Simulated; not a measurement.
**Sn4Ge3, before and after**

The cell of Sn4Ge3 is invented: random cell by space group and Wyckoff sites (P6/mmm, No. 191). The dimensions are guesses.

start.cif

```cif
data_structure
_symmetry_space_group_name_H-M 'P6/mmm'
_symmetry_Int_Tables_number 191
_cell_length_a 4.9694
_cell_length_b 4.9694
_cell_length_c 7.7668
_cell_angle_alpha 90.000
_cell_angle_beta 90.000
_cell_angle_gamma 120.000
_cell_volume 166.11
loop_
_atom_site_label
_atom_site_type_symbol
_atom_site_symmetry_multiplicity
_atom_site_Wyckoff_symbol
_atom_site_fract_x
_atom_site_fract_y
_atom_site_fract_z
_atom_site_occupancy
Sn1 Sn 4 h 0.33333 0.66667 0.81297 1
Ge1 Ge 2 d 0.33333 0.66667 0.50000 1
Ge2 Ge 1 b 0.00000 0.00000 0.50000 1
```

Level of theory: DFT PBE, scalar-relativistic, plane waves, PAW. Cutoff 420 eV, Gaussian smearing, Γ-centred meshes. Cell and atoms relax first on a coarse mesh, the cell is then made exact in the group found at 0.06 to 0.08 Å, and last on a converged mesh; the steps can't lower the symmetry of their start. No spin polarisation.

end.cif

```cif
data_structure
_symmetry_space_group_name_H-M 'P6/mmm'
_symmetry_Int_Tables_number 191
_cell_length_a 5.1111
_cell_length_b 5.1111
_cell_length_c 8.8130
_cell_angle_alpha 90.000
_cell_angle_beta 90.000
_cell_angle_gamma 120.000
_cell_volume 199.38
loop_
_atom_site_label
_atom_site_type_symbol
_atom_site_symmetry_multiplicity
_atom_site_Wyckoff_symbol
_atom_site_fract_x
_atom_site_fract_y
_atom_site_fract_z
_atom_site_occupancy
Sn1 Sn 4 h 0.33333 0.66667 0.81795 1
Ge1 Ge 2 d 0.33333 0.66667 0.50000 1
Ge2 Ge 1 b 0.00000 0.00000 0.50000 1
```

The symmetry stays P6/mmm (No. 191). The volume per atom grows by 20.0 %, from 23.7 to 28.5 Å³. The shortest distance goes from 2.43 Å (Sn–Ge) to 2.80 Å (Sn–Ge). The ratio c/a of the conventional cell changes by a factor of 1.10.

For Sn4Ge3, the volume per atom is 28.48 Å³ and the density is 5.77 g/cm³. The formation energy is +0.28 eV/atom and the gap on the 6×6×4 mesh of the 7-atom cell is 0 eV (a metal).

Energies over the elements count from the elements' standard structures at the same level, with no fitted energy shifts. The references include grey tin. A positive value: parting into the elements would lower its energy.

The last run used Gaussian smearing of 0.10 eV. Symmetry constrained the relaxation, so the result can be a saddle point. Another cell of the same search, in R-3m, lies 134 meV/atom lower, so this cell isn't the stable form at this level.

Timing: 3 of the runs behind this (PBE cell relaxation; inputs of 7 atoms) took 11 s to 3.9 min of wall time each, on one thread of AMD EPYC 9R45 (Zen 5). Launch command: `dft run input.yaml --threads 1 --pin off --max-ram 2560MiB --backend cpu --events-out ev --progress --plain --runs-dir out`. The hosts were shared with other jobs. The program was a development build.
